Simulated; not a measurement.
**Two states of YbMn2As2**

```yaml
crystal:
  lattice:
    - [2.08627, 3.85201, -0.03595]
    - [-2.00704, 3.80626, -0.06565]
    - [0.04894, -0.09666, 6.91207]
  atoms:
    - { symbol: As, position: [0.33290, 0.30823, 0.26804] }
    - { symbol: As, position: [0.67772, 0.65626, 0.74191] }
    - { symbol: Mn, position: [0.33410, 0.34117, 0.63578] }
    - { symbol: Mn, position: [0.63834, 0.68330, 0.36865] }
    - { symbol: Yb, position: [0.97608, 0.00408, 0.97572] }
```

Method: PBE, with U_eff = 5.77 eV on Yb f (all-electron-ortho-atomic projectors); PAW, plane waves to 420 eV, 5×5×3 (shifted by 0, 0.5, 0 steps) mesh, gaussian occupations (width 0.0871 eV), atoms fixed.

State A: Mn3 up, Mn4 up (collinear spin). State B: Mn3 up, Mn4 down (collinear spin).

Problem. Which state is lower, and how do they differ?

Solution. State B is lower by 144.8 meV an atom at zero smearing; in free energy at this smearing B lies -142.6 meV an atom from A.

```tsv
state	free energy (meV/atom)	largest moment in a small sphere (μB)	net moment (μB/cell)	gap on mesh (eV)	pressure (GPa)	largest force (eV/Å)
A	142.6	3.42	7.45	metal	-2.9	1.09
B	0.0	3.66	0.01	metal	-1.6	1.41
```

Origin: a strained cell with displaced atoms, so it need not be a known compound. Caveats: the k mesh is coarse if the cell is a metal.

Time and hardware: two timed runs behind this (inputs of 5 atoms) took 2.7 min of wall time each, on one thread (processor not recorded). The program was a development build.
